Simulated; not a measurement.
Theory: DFT PBE, scalar-relativistic, plane waves, PAW. Settings: cutoff 420 eV, Γ-centred meshes spaced at most about 0.3 Å⁻¹, and about 0.25 Å⁻¹ or finer for metals (2π included), Gaussian smearing. No spin polarisation.

Temperature and zero-point effects are left out.

Compare these two cells of PdPt₂Se₃, each relaxed at this level.

A.

```
CELL_PARAMETERS angstrom
6.49742 0.00000 0.00000
-3.24871 5.62693 0.00000
0.00000 0.00000 3.58247
ATOMIC_POSITIONS crystal
Pd 0.00000 0.00000 0.00000
Pt 0.66667 0.33333 0.00000
Pt 0.33333 0.66667 0.00000
Se 0.50000 0.50000 0.50000
Se 0.50000 0.00000 0.50000
Se 0.00000 0.50000 0.50000
```

B.

```
CELL_PARAMETERS angstrom
3.71106 2.14258 2.73698
-3.71106 2.14258 2.73698
0.00000 -4.28516 2.73698
ATOMIC_POSITIONS crystal
Pd 0.50000 0.50000 0.50000
Pt 0.15969 0.15969 0.15969
Pt 0.84031 0.84031 0.84031
Se 0.00000 0.50000 0.50000
Se 0.50000 0.00000 0.50000
Se 0.50000 0.50000 0.00000
```

Question: Which form is favoured at zero pressure, and by what margin per atom?

Answer: B is lower, by 151 meV/atom. A has space group P6/mmm (No. 191), 21.8 Å³/atom and no gap on its mesh; B has space group R-3m (No. 166), 21.8 Å³/atom and no gap. Counting Se atoms around Pd and Pt (those within 1.25 times the shortest such distance or 1.15 times the sum of covalent radii; the shortest distance is added where it is long for a bond), A has Pd 12 from 3.7 Å, Pt 6 and B has Pd 6, Pt 3. Even the lower one lies +0.33 eV/atom against the reference forms of the elements (uncorrected), so neither is stable at this level. In A, around Pd lie 2 Pd at 3.58 Å, 12 Se at 3.71 Å and 6 Pt at 3.75 Å; Pt has 6 Se at 2.59 Å, 5 Pt at 3.58–3.75 Å and 3 Pd at 3.75 Å; Se is surrounded by 4 Pt at 2.59 Å, 4 Se at 3.25 Å, 2 Se at 3.58 Å and 4 Pd at 3.71 Å. In B, around Pd lie 6 Se at 2.54 Å and 2 Pt at 2.79 Å; around Pt lie 3 Se at 2.57 Å, 1 Pt at 2.62 Å and 1 Pd at 2.79 Å; Se has 2 Pd at 2.54 Å and 2 Pt at 2.57 Å. Both come from invented guesses. The lowest form computed isn't among them: it has Pd and Pt ordered on rock salt sites, space group P-3m1 (No. 164), 18.6 Å³/atom and lies 0.42 eV/atom below the best shown.

Spin–orbit coupling, which can matter for Pt, is left out. Cells relaxed within their symmetry can be saddle points. Some candidate types were left out of the draw beforehand, so a known form may be missing.
